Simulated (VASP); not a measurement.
**SrTe in VASP 6.6.1, single-point calculation**

INCAR

```
SIGMA = 0.02
LASPH = .TRUE.
NBANDS = 15
LWAVE = .FALSE.
GGA = PE
NELM = 96
LCHARG = .FALSE.
ENCUT = 520
ISIF = 2
NSW = 0
EDIFF = 1E-7
ISMEAR = -1
IBRION = -1
PREC = Accurate
LREAL = .FALSE.
```

KPOINTS

```
KPOINTS created by Atomic Simulation Environment
0
Gamma
2 2 2
0 0 0
```

POSCAR

```
Sr Te
 1.0000000000000000
     0.0000000000000000    3.3527582036000001    3.3359944124999998
     3.3527582036000001    0.0000000000000000    3.3359944124999998
     3.3527582036000001    3.3527582036000001    0.0000000000000000
 Sr  Te
   1   1
Cartesian
  0.0000000000000000  0.0000000000000000  0.0000000000000000
  3.3527582036000001  3.3527582036000001  3.3359944124999998
```

The recommended PBE PAW datasets give the neutral cell 16 valence electrons.

Command

```
mpirun -np 1 vasp_std
```

Question: How does this run end, and what does it give?

Answer: It converged. Results: gap between bands v and c on the k mesh 1.59 eV; least direct gap on the k mesh 2.34 eV; pressure 2.6 GPa. Band v is the last that the valence electrons fill when counted band by band, and c is the next.

OSZICAR

```
N       E                     dE             d eps       ncg     rms          rms(c)
DAV:   1     0.609122872777E+02    0.60912E+02   -0.67869E+03   120   0.932E+02
DAV:   2    -0.400638997755E+01   -0.64919E+02   -0.58791E+02   148   0.167E+02
DAV:   3    -0.760724316232E+01   -0.36009E+01   -0.35705E+01   171   0.333E+01
DAV:   4    -0.785367774800E+01   -0.24643E+00   -0.24633E+00   158   0.674E+00
DAV:   5    -0.785488436660E+01   -0.12066E-02   -0.12066E-02   164   0.604E-01    0.151E+01
DAV:   6    -0.766707002740E+01    0.18781E+00   -0.27080E-01   127   0.254E+00    0.931E+00
DAV:   7    -0.766956507083E+01   -0.24950E-02   -0.37094E-01   156   0.322E+00    0.153E+00
DAV:   8    -0.766886401635E+01    0.70105E-03   -0.35699E-02   120   0.850E-01    0.417E-01
DAV:   9    -0.766899280688E+01   -0.12879E-03   -0.14960E-03   134   0.215E-01    0.170E-01
DAV:  10    -0.766945337434E+01   -0.46057E-03   -0.39018E-04   127   0.108E-01    0.262E-02
DAV:  11    -0.766949816876E+01   -0.44794E-04   -0.51470E-05   134   0.350E-02    0.550E-02
DAV:  12    -0.766950048678E+01   -0.23180E-05   -0.77407E-06   120   0.121E-02    0.385E-03
DAV:  13    -0.766950079429E+01   -0.30751E-06   -0.11474E-06   141   0.479E-03    0.482E-03
DAV:  14    -0.766950084546E+01   -0.51169E-07   -0.10770E-07   112   0.162E-03
   1 F= -.76695008E+01 E0= -.76695008E+01  d E =-.251397E-11
```

These settings aren't sound, so the numbers aren't properties of the crystal.

On sound settings PBE gives a gap of 1.73 eV on its mesh and a pressure of 0.5 GPa for the intended cell.

Time and hardware: the VASP run behind this (2 atoms in its input) took 11 s (wall time) on one MPI rank of Intel Xeon Platinum 8488C. The host was shared with other jobs.
